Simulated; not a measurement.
## AuCu3-type GdNi₃

The computed numbers are results of PBE, scalar-relativistic (collinear spin) in a plane-wave PAW code at 420 eV, 8×8×8 k-mesh, Gaussian smearing of 0.05 eV; PAW files: the program's generated set soft_2.

```
Gd Ni
1.0
     3.87751    0.00000    0.00000
     0.00000    3.87751    0.00000
     0.00000    0.00000    3.87751
Gd Ni
1 3
Direct
  0.00000 0.00000 0.00000
  0.00000 0.50000 0.50000
  0.50000 0.50000 0.00000
  0.50000 0.00000 0.50000
```

The start was a prototype's sites filled with these elements. The Crystallography Open Database lists the compound in space group R-3m, so this is a trial structure.

The geometry is fixed. Moments are started on Gd, Ni in several ways. Signs follow the order of those atoms. q is the propagation vector of an order in a doubled cell, in units of this cell's reciprocal vectors; doubled cells take an equivalent mesh or are counted from a ferromagnetic run in the same cell, unless said otherwise. Energies count from the first row, the state in which the cell was relaxed.

The starts:
- ferromagnetic
- no spin polarisation
- ferrimagnetic in the cell, signs +---
- ferrimagnetic in the cell, signs ++--
- ferrimagnetic in the cell, signs +++-
- antiparallel, q = (1/2, 1/2, 1/2), signs ++++----

Task: Which start ends lowest?

Result: Lowest: antiparallel, q = (1/2, 1/2, 1/2), signs ++++----, though «ferrimagnetic in the cell, signs +---» and «ferrimagnetic in the cell, signs ++--» and «ferromagnetic» and «ferrimagnetic in the cell, signs +++-» lie within 1.4 meV/atom, too near to part.

```json
{"start": "ferromagnetic", "largest typed moment (μB)": "7.57", "ΔE (meV/atom)": "0.0", "gap on the mesh (eV)": "metal", "P (GPa)": "0.0", "final spin moments (μB)": "Gd 6.87; Ni 0.13"}
{"start": "no spin polarisation", "largest typed moment (μB)": "0.00", "ΔE (meV/atom)": "1936.4", "gap on the mesh (eV)": "metal", "P (GPa)": "-2.9", "final spin moments (μB)": "none"}
{"start": "ferrimagnetic in the cell, signs +---", "largest typed moment (μB)": "7.00", "ΔE (meV/atom)": "0.0", "gap on the mesh (eV)": "metal", "P (GPa)": "0.1", "final spin moments (μB)": "Gd 6.91; Ni -0.10"}
{"start": "ferrimagnetic in the cell, signs ++--", "largest typed moment (μB)": "7.00", "ΔE (meV/atom)": "0.0", "gap on the mesh (eV)": "metal", "P (GPa)": "0.1", "final spin moments (μB)": "Gd 6.91; Ni -0.10"}
{"start": "ferrimagnetic in the cell, signs +++-", "largest typed moment (μB)": "7.00", "ΔE (meV/atom)": "0.0", "gap on the mesh (eV)": "metal", "P (GPa)": "0.0", "final spin moments (μB)": "Gd 6.87; Ni 0.13"}
{"start": "antiparallel, q = (1/2, 1/2, 1/2), signs ++++----", "largest typed moment (μB)": "7.00", "ΔE (meV/atom)": "-1.4", "gap on the mesh (eV)": "metal", "P (GPa)": "-0.1", "final spin moments (μB)": "Gd 6.88, -6.91; Ni 0.10"}
```

2 further starts are left out (unconverged or without a whole record).

These starts didn't keep their signs, so their names tell the start and not the end: ferrimagnetic in the cell, signs ++--; ferrimagnetic in the cell, signs +++-; antiparallel, q = (1/2, 1/2, 1/2), signs ++++----.

These starts ended with a net moment, so they aren't compensated antiferromagnets: antiparallel, q = (1/2, 1/2, 1/2), signs ++++----.

The program marks the state without spin polarisation as possibly unstable.

The row without spin polarisation prices the pairing of the open shell's electrons, not a magnetic ordering energy.

Only orders that fit these small cells were tried, so the real crystal's order may be another.

Without a U the 4f levels of Gd lie too near the Fermi level, so their share of the states there, and what hangs on it, is overstated. No spin–orbit coupling, a notable omission for heavy elements. Site moments are of spin, integrated over atomic spheres.

A lower state of the open shells can't be excluded.

Run times: 8 of the runs behind this (inputs of 4 to 8 atoms) took 12 s to 2.5 min of wall time each (median 27 s), on 2 threads of Arm Neoverse V2. Launch command: `dft run input.yaml --threads 2 --pin off --max-ram 2662MiB --backend cpu --events-out ev --progress --plain --runs-dir out`. The hosts were shared, so the times are rough. The program was a development build.
